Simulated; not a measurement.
**Understanding zincblende-structured YbS from first principles**

Computed with an electronic-structure code (plane waves, PAW, 500 eV cutoff): r²SCAN, scalar-relativistic, no spin polarisation, Γ-centred 10×10×10 mesh, 0.05 eV Gaussian smearing; PAW files: the program's generated set soft_2.

The start was a prototype's sites filled with these elements. The Crystallography Open Database lists the compound in space group Fm-3m (rock salt), so this is a trial structure.

The relaxed structure (symmetry read at 0.01 Å). The structure is cubic, space group F-43m (No. 216). Conventional cell: a = 6.199 Å, b = 6.199 Å, c = 6.199 Å, α = 90.00°, β = 90.00°, γ = 90.00°. Around Yb (site symmetry -43m) lie 4 S at 2.68 Å. S (site symmetry -43m) has 4 Yb at 2.68 Å as nearest neighbours. (Shells end 15 % past the nearest neighbour.)

Results at this level of theory:

```
Volume                                                : 29.78 Å³/atom
Band gap                                              : 0.41 eV
Smallest direct gap                                   : 0.44 eV
Bader charges                                         : Yb 1.50; S -1.50 e
f electrons (orthogonalised atomic orbitals)          : Yb 13.87
Formation energy from the elements (0 K, uncorrected) : -2.07 eV/atom
Bulk modulus (Birch–Murnaghan)                        : 45 GPa
Pressure derivative B0′                               : 4.0
Shear modulus (Hill)                                  : 8.9 GPa
Young's modulus                                       : 25 GPa
Poisson's ratio                                       : 0.41
Elastically stable                                    : yes
```

Question: Should it be a metal or an insulator?

Answer: Formal charges Yb²⁺, S²⁻ balance and leave closed shells on every ion, so a band insulator is expected, and the gap is 0.41 eV.

It is indirect by only 0.02 eV, as good as direct: 0.41 eV. Within 0.6 eV of the edges the projected states are 99 % Yb 4f at the top of the valence band and 84 % Yb 5d at the bottom of the conduction band. The gap runs from the occupied 4f levels to the empty 5d band of the same element.

Bader charges against formal ones: Yb +1.50 (+2), S −1.50 (−2). The cations give up 75 % of the formal charge; Bader charges stay under formal ones because the anions' density reaches into the cations' basins.

Question: How stiff is it, in energy terms?

Answer: B0·V0 = 44.6 GPa × 29.78 Å³ = 8.29 eV/atom sets the scale: near the minimum ΔE ≈ ½ B0 V0 x², with x = V/V0 − 1, and a pressure of 0.4 GPa squeezes the volume by about 1 %. At the ends of the curve: x = −4.0 % predicts 6.6 meV/atom and the run gives 7.1; x = +7.0 % predicts 20.3 meV/atom and the run gives 18.1. The lopsidedness is anharmonic: atoms resist being pushed together more than being pulled apart.

Question: Which Debye temperature follows from the elastic moduli?

Answer: K = 45 GPa and G = 8.9 GPa (Hill). With a density of 5.718 g/cm³ (mean mass 102.6 u, 29.78 Å³/atom), K = 44.6 and G = 8.86 GPa from the unrounded constants, v_l = √((K + 4G/3)/ρ) = 3140 m/s and v_t = √(G/ρ) = 1240 m/s. The mean [(1/v_l³ + 2/v_t³)/3]^(−1/3) is 1410 m/s, and θ_D = (ħ/k_B)(6π²/V)^(1/3) v_m ≈ 135 K, with V the volume an atom.

These numbers lack spin–orbit coupling.

Wall times with 2 atoms in the input, where recorded: r2SCAN single point (6 runs), 8.6 to 39 s each; r2SCAN elastic-constant run, 3.9 min. They ran on 2 threads of Arm Neoverse V1. Launch command: `dft run input.yaml --threads 2 --pin off --max-ram 2662MiB --backend cpu --events-out ev --progress --plain --runs-dir out`. This isn't a like-for-like benchmark. The hosts were shared with other jobs. The program was a development build.
